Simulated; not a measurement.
# GdB2 (AlB2 type): equation of state

One table from this session's results is given with a row withheld; the runs are named, their logs left out.

Method: DFT PBE, scalar-relativistic, plane waves, PAW.

4 further runs of the same task are left out: 3 that didn't finish, 1 set aside as unsound or not needed.

**Starting point**

Symmetry: P6/mmm, No. 191, hexagonal system. Conventional cell: a = 3.295 Å, b = 3.295 Å, c = 3.951 Å, α = 90.00°, β = 90.00°, γ = 120.00°. Gd (site symmetry 6/mmm) has 12 B at 2.74 Å as nearest neighbours. B (site symmetry -6m2) is surrounded by 3 B at 1.90 Å and 6 Gd at 2.74 Å.

Structure file:

```cif
data_structure
_symmetry_space_group_name_H-M 'P 1'
_symmetry_Int_Tables_number 1
_cell_length_a 3.2945
_cell_length_b 3.2945
_cell_length_c 3.9509
_cell_angle_alpha 90.000
_cell_angle_beta 90.000
_cell_angle_gamma 120.000
_cell_volume 37.14
loop_
_atom_site_label
_atom_site_type_symbol
_atom_site_fract_x
_atom_site_fract_y
_atom_site_fract_z
_atom_site_occupancy
Gd1 Gd 0.00000 0.00000 0.00000 1
B1 B 0.33333 0.66667 0.50000 1
B2 B 0.66667 0.33333 0.50000 1
```

An earlier run at PBE left this cell at 12.379 Å³/atom and 0.00 GPa (12×12×10 mesh).

Volume factors to run: 0.980, 1.020, 0.960, 1.040, 1.070, 1.100, 0.945.

Set-up of the first run:

The input, input.yaml:

```yaml
crystal:
  lattice:
    - [3.2724045429, 0.0, 0.0]
    - [-1.6362022715, 2.8339854656, 0.0]
    - [0.0, 0.0, 3.9243658288]
  atoms:
    - { symbol: Gd, position: [0.0, 0.0, 0.0], spin: 7.67 }
    - { symbol: B, position: [0.3333333333, 0.6666666667, 0.5] }
    - { symbol: B, position: [0.6666666667, 0.3333333333, 0.5] }
basis:
  ecutwfc: 420
  ecutrho_ratio: 4
kpoints:
  mp_grid: { grid: [12, 12, 10] }
hamiltonian:
  xc: pbe
scf:
  occupations: { method: gaussian, width: 0.05 }
output:
  forces: true
  stress: true
  eigenvalues: true
  populations: true
magnetization:
  spin_polarized: true
relax:
  f_tol: 0.01
  max_steps: 40
  cell: { stress_tol: 0.1, fix: [volume] }
```

The run is started by

```bash
$ dft run input.yaml --threads 2 --pin off --max-ram 3072MiB --backend cpu --events-out ev --progress --plain --runs-dir out
```

Steps of the session up to this table: Volume × 0.980; Scaling the volume by 1.020; Volume × 0.960; At 1.040 of the relaxed volume; Volume × 1.070; Scaling the volume by 1.100; Volume × 0.945.

One of the session's tables, all rows but one given; the rest of the session is left out.

It belongs to the step «Energy and pressure against volume». 

| volume (Å³/atom) | energy (meV/atom) | pressure (GPa) |
| --- | --- | --- |
| 11.698 | 18.51 | 9.15 |
| 11.884 | 9.47 | 6.41 |
| 12.131 | ? | ? |
| 12.379 | 0.00 | 0.00 |
| 12.627 | 2.10 | -2.70 |
| 12.874 | 8.19 | -5.26 |
| 13.246 | 24.58 | -8.79 |
| 13.617 | 48.51 | -11.80 |

Estimate the missing values for volume (Å³/atom) = 12.131.

Worked estimate for «energy (meV/atom)». A straight line through the neighbours (11.884, 9.47) and (12.379, 0.00) gives 9.47 + (0.00 − 9.47) × (12.131 − 11.884) / (12.379 − 11.884) = 4.74; a parabola fitted to 4 rows on both sides gives 2.34.

As computed: energy (meV/atom): 2.22; pressure (GPa): 3.02. In «energy (meV/atom)» the line misses by +2.52 and the parabola by +0.12.

To keep in mind: Warnings in the runs' records: stability check not made.

Timing: 8 of the runs behind this (inputs of 3 atoms) took 12 to 30 s of wall time each (median 17 s), on 2 threads of Intel Xeon Platinum 8259CL (Skylake/Cascade Lake). The hosts were shared, and the program was a development build.
